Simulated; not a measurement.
**Two states of Na₂TiSb₂O**

```
Sb Na Ti O
1.0
     0.00105    4.15190    0.00181
     4.16686    0.00105   -0.00256
     2.08906    2.07287   -8.29513
Sb Na Ti O
2 2 1 1
Direct
  0.09778 0.12273 0.74051
  0.83978 0.89545 0.23381
  0.35076 0.33503 0.35870
  0.71072 0.68882 0.61449
  0.04080 0.45269 0.00356
  0.49229 0.56546 0.97247
```

Single point with r2SCAN, with U_eff = 6.84 eV on Ti d (all-electron-ortho-atomic projectors). Cutoff 500 eV, PAW datasets, 5×5×2 Γ-centred k mesh, methfessel-paxton filling (width 0.1254 eV).

State A: Ti5 up (collinear spin). State B: no moments (no spin polarisation).

Question: Which state is lower, and how do they differ?

Answer: State A is lower by 44.7 meV an atom at zero smearing.

```json
{"state": "A", "free energy (meV/atom)": "0.0", "largest moment in a small sphere (μB)": "0.59", "net moment (μB/cell)": "0.32", "gap on mesh (eV)": "metal", "pressure (GPa)": "-0.1", "largest force (eV/Å)": "2.85"}
{"state": "B", "free energy (meV/atom)": "44.8", "largest moment in a small sphere (μB)": "0.00", "net moment (μB/cell)": "0.00", "gap on mesh (eV)": "metal", "pressure (GPa)": "-1.8", "largest force (eV/Å)": "2.91"}
```

Origin: a cell with a point defect, so it need not be a known compound. Caveats: the k mesh is coarse if the cell is a metal; atoms or cell far from equilibrium.

Of two timed runs behind this (inputs of 6 atoms), the shorter took 90 s of wall time and the longer 3.4 min, on one thread (processor not recorded). The program was a development build.
